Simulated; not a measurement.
Level of theory: DFT PBE, scalar-relativistic, plane waves, PAW. All cells share a 420 eV cutoff and Γ-centred k meshes spaced at most about 0.3 Å⁻¹ (about 0.25 or finer for metals, 2π included). No spin polarisation in the final relaxations.

All energies are static (0 K, no zero-point motion).

Two forms of ScAl₂As₃ were relaxed alike.

A. Space group R-3m (No. 166), trigonal, a = 5.880 Å, c = 12.138 Å. Around Sc lie 6 As at 2.64 Å and 6 Al at 3.44 Å; around Al lie 1 Al at 2.95 Å, 3 As at 3.08 Å, 6 As at 3.29 Å, 3 Sc at 3.44 Å and 3 Al at 3.57 Å; As has 2 Sc at 2.64 Å, 4 As at 2.94 Å, 2 Al at 3.08 Å and 4 Al at 3.29 Å.

B. Space group P-6m2 (No. 187), hexagonal, a = 4.901 Å, c = 5.564 Å. Around Sc lie 5 As at 2.78–2.83 Å and 6 Al at 3.18 Å; Al has 1 Al at 2.68 Å, 1 Al at 2.89 Å, 9 As at 3.13–3.18 Å and 3 Sc at 3.18 Å; around As on its first site lie 2 Sc at 2.78 Å, 3 As at 2.83 Å and 6 Al at 3.13 Å; As on its second site is surrounded by 2 As at 2.78 Å, 3 Sc at 2.83 Å and 6 Al at 3.18 Å; around As on its third site lie 5 As at 2.78–2.83 Å and 6 Al at 3.13 Å.

Question: Which would you expect to be lower, and how large is the difference?

Answer: A is lower, by 19 meV/atom. A has space group R-3m (No. 166), 20.2 Å³/atom and no gap on its mesh; B has space group P-6m2 (No. 187), 19.3 Å³/atom and no gap. Counting As atoms around Al and Sc (those within 1.25 times the shortest such distance or 1.15 times the sum of covalent radii; the shortest distance is added where it is long for a bond), A has Sc 6, Al 9 from 3.1 Å and B has Sc 5, Al 9 from 3.1 Å. The lower one is the more open, so pressure narrows the difference. Both come from invented guesses. A third cell relaxed alike, in P-4m2, lies 287 meV/atom below the lower of the two.

Cells relaxed within their symmetry can be saddle points.

Time and hardware: 3 of the runs behind this (PBE cell relaxation; inputs of 6 atoms) took 3.4 to 5.5 min of wall time each, on one thread of Arm Neoverse V2. Launch command: `dft run input.yaml --threads 1 --pin off --max-ram 2560MiB --backend cpu --events-out ev --progress --plain --runs-dir out`. The hosts were shared with other jobs. The program was a development build.
